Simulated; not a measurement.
SnTe2Pb as one 4-atom ordering (P4/mmm) on the rocksalt lattice, relaxed with r2SCAN, was run under altered settings. All numbers are computed, without spin polarisation but where a row says otherwise.

```xyz
4
Lattice="4.5631 0.0000 0.0000 0.0000 4.5631 0.0000 0.0000 0.0000 6.4695" Properties=species:S:1:pos:R:3 pbc="T T T"
Sn    0.0000    0.0000    0.0000
Te    0.0000    0.0000    3.2348
Pb    2.2815    2.2815    3.2348
Te    2.2815    2.2815    0.0000
```

The base run's other keys:
```yaml
kpoints:
  mp_grid: { grid: [4, 4, 2] }
hamiltonian:
  xc: hse06
scf:
  occupations: { method: fermi_dirac, width: 0.02 }
  n_extra_bands: 5
```

It takes 20 iterations with 2661 plane waves at 420 eV and 12 k points, and leaves a mean stress of +0.30 GPa. The gap over this mesh is 0.387 eV. It ran on 4 threads of Arm Neoverse N1 (shared host).

Outcomes, with energy and stress as changes against the base:

| setting | outcome | ΔF (meV/atom) | Δ mean stress (GPa) | gap on the mesh (eV) | iterations | wall time |
| --- | --- | --- | --- | --- | --- | --- |
| PBE hybrid, exx coeff 0.05, unscreened | converged | – | +0.8 | 0.250 | 16 | 43 s |
| scf.exx.ecutfock_ratio: 1 | converged | +28 | 0.0 | 0.387 | 20 | 40 s |
| kpoints.mp_grid.grid: [3, 3, 3] | converged | -142 | -0.7 | 1.922 | 13 | 33 s |

A dash marks a value that wasn't obtained or can't be compared. Stress is positive in compression. The base took 48 s. The base's mesh is coarse for a hybrid, so its own values aren't converged.

- PBE hybrid, exx coeff 0.05, unscreened. That is 5 % exact exchange, at all ranges, against HSE06's 25 % screened at 0.208 1/Å. The mean stress moves by +0.8 GPa and the gap on the mesh by -0.137 eV (to 0.250). Totals of different functionals aren't comparable.
- scf.exx.ecutfock_ratio: 1. The free energy moves by +28 meV an atom, the mean stress by 0.0 GPa and the gap on the mesh by 0.000 eV (to 0.387). 
- kpoints.mp_grid.grid: [3, 3, 3]. The free energy moves by -142 meV an atom, the mean stress by -0.7 GPa (single components by up to 4.3) and the gap on the mesh by +1.535 eV (to 1.922). The gap changes mostly because other points are sampled; a mesh that misses a band edge overestimates it. The mesh is too coarse.

Spin-orbit coupling is left out; in compounds of Pb, Bi, Tl or Hg it can lower a gap by up to about 1 eV, split its edges or invert the bands.

The stress of a hybrid is loosely converged in these runs.

The meshes of the hybrids are coarse, so their gaps aren't converged to the digits shown.
